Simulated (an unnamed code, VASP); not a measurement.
Hf: VASP beside the unnamed code

```
CELL_PARAMETERS angstrom
0.00000 3.11458 3.11458
3.11458 0.00000 3.11458
3.11458 3.11458 0.00000
ATOMIC_POSITIONS crystal
Hf 0.12500 0.12500 0.12500
Hf 0.87500 0.87500 0.87500
```

The cell was built by a generator and needn't be a form met in nature.

Alike in both runs: task relaxation of cell and atoms; functional revPBE; k mesh 9 × 9 × 9; occupations fermi-dirac, width 0.1 eV; no spin polarisation.

|  | VASP | unnamed code |
| --- | --- | --- |
| version | VASP 6.6.1 | unnamed code |
| potentials or method | VASP PAW PBE potentials, release 64 (Hf_pv) | plane waves (420 eV) with PAW, scalar-relativistic |
| plane-wave cutoff (eV) | 600 | 420 |
| valence electrons in the cell | 20 | 52 |

```csv
,VASP,unnamed code,unnamed code less VASP
relaxed volume (Å³/atom),36.11,36.37,+0.259
relaxed cell length with the largest relative difference (Å),4.674,4.685,+0.0111
energy change over the relaxation (meV/atom),-100,-110,-9.8
```

The two sets of potentials don't hold the same shells in valence.

Caveats: the volume moved by over 15 % (VASP); the PAW data sets were made with another functional, which shifts forces and pressure a little (VASP). The runs have no spin-orbit coupling, so splittings on Hf are missing.

Cost of the runs:

|  | VASP | unnamed code |
| --- | --- | --- |
| wall time | not given | 7.9 s |
| run on | 1 core | 2 threads |
| processor | Intel Xeon Platinum 8375C (Ice Lake) | Arm Neoverse V2 |
| launch command | `mpirun -np 1 vasp_std > vasp.out` | not recorded |

Each run was timed once on a host shared with other jobs, which can slow it. The unnamed code's time covers its whole relaxation, of 5 steps. The unnamed code was a development build. These times show the scale of the cost.
